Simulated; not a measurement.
Computed with an electronic-structure code, DFT PBE, scalar-relativistic, plane waves, PAW. All cells share a 420 eV cutoff and Γ-centred k meshes spaced at most about 0.3 Å⁻¹ (about 0.25 or finer for metals, 2π included). No spin polarisation.

These are static total energies at zero pressure.

Question: Order these relaxed structures of Hf₃F₂ by energy, lowest first, with the energy over the lowest of them.
1.

```xyz
10
Lattice="3.2154 0.0000 0.0000 -1.6077 2.7847 0.0000 0.0000 0.0000 20.9366" Properties=species:S:1:pos:R:3 pbc="T T T"
Hf    1.6077    0.9282   18.1565
Hf    0.0000    1.8564    2.7802
Hf    0.0000    1.8564    7.6882
Hf    1.6077    0.9282   13.2485
Hf    0.0000    0.0000   15.7025
Hf    0.0000    0.0000    5.2342
F     0.0000    1.8564   19.4979
F     1.6077    0.9282    1.4388
F     1.6077    0.9282    9.0295
F     0.0000    1.8564   11.9071
```

2.

```xyz
5
Lattice="-1.6595 1.6595 7.5355 1.6595 -1.6595 7.5355 1.6595 1.6595 -7.5355" Properties=species:S:1:pos:R:3 pbc="T T T"
Hf    0.0000    0.0000    9.6443
Hf    0.0000    0.0000    5.4267
Hf    0.0000    0.0000    0.0000
F     0.0000    1.6595    3.7677
F     1.6595    0.0000    3.7677
```

Answer: 1 (0 meV/atom), 2 (120 meV/atom). Forms: cell 1 P6_3/mmc; cell 2 I4/mmm. Counting F atoms around Hf (those within 1.25 times the shortest such distance or 1.15 times the sum of covalent radii; the shortest distance is added where it is long for a bond; a slash parts the counts of unlike sites): cell 1 has Hf 3/6 from 4.2 Å; cell 2 has Hf 4/8 from 4.1 Å. Both come from invented guesses.

No dispersion correction is applied, so the spacing and binding between layers, chains or molecules are poorly described (P6_3/mmc), and this can change margins and order among such cells. These runs have no spin–orbit coupling, which can matter for Hf. Cells relaxed within their symmetry can be saddle points. Some types were kept out of the candidates beforehand, so the set may lack a known form.
